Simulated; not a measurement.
The calculation used DFT PBE, scalar-relativistic, plane waves, PAW, and for the lanthanide a 4f-in-core norm-conserving potential. All cells share a 690 eV cutoff and Γ-centred k meshes spaced at most about 0.3 Å⁻¹ (about 0.25 or finer for metals, 2π included). No spin polarisation.

These are static total energies at zero pressure.

Compare these two cells of Tm₂MgC₂, each relaxed at this level.

1. Space group Immm (No. 71), orthorhombic, a = 3.346 Å, b = 5.101 Å, c = 9.809 Å. Tm has 4 C at 2.50 Å, 2 Mg at 3.07 Å, 7 Tm at 3.35–3.43 Å and 2 Mg at 3.60 Å; Mg is surrounded by 4 C at 2.49 Å, 4 Tm at 3.07 Å, 2 Mg at 3.35 Å and 4 Tm at 3.60 Å; C has 1 C at 1.42 Å, 2 Mg at 2.49 Å and 4 Tm at 2.50 Å.

2. Space group P-3m1 (No. 164), trigonal, a = 4.161 Å, c = 5.217 Å. Around Tm lie 3 C at 2.42 Å, 2 C at 2.57–2.65 Å and 3 Mg at 2.82 Å; around Mg lie 6 C at 2.67 Å and 6 Tm at 2.82 Å; C has 3 Tm at 2.42 Å, 2 Tm at 2.57–2.65 Å and 3 Mg at 2.67 Å.

Question: Which is lower in energy, and by how much?

Answer: Cell 2 is lower, by 56 meV/atom. Cell 1 has space group Immm (No. 71), 16.7 Å³/atom and no gap on its mesh; cell 2 has space group P-3m1 (No. 164), 15.6 Å³/atom and no gap. Counting C atoms around Mg and Tm (those within 1.25 times the shortest such distance or 1.15 times the sum of covalent radii, 1.27 where that leaves under three; the shortest distance is added where it exceeds 1.18 times the sum of covalent radii), cell 1 has Tm 4, Mg 4 and cell 2 has Tm 5, Mg 6 from 2.7 Å. Cell 1 holds C–C pairs (shortest 1.42 Å); in cell 2 the shortest C–C distance is 3.36 Å. The denser one is the lower, and pressure would at first widen the difference. Both come from invented guesses. The lowest form computed isn't among them: it has space group I4/mmm (No. 139), 17.1 Å³/atom and lies 133 meV/atom below the best shown.

Cells relaxed within their symmetry can be saddle points. Some candidate types were left out of the draw beforehand, so a known form may be missing.

The lanthanide is trivalent by construction, without f bands, f moments or other valences.
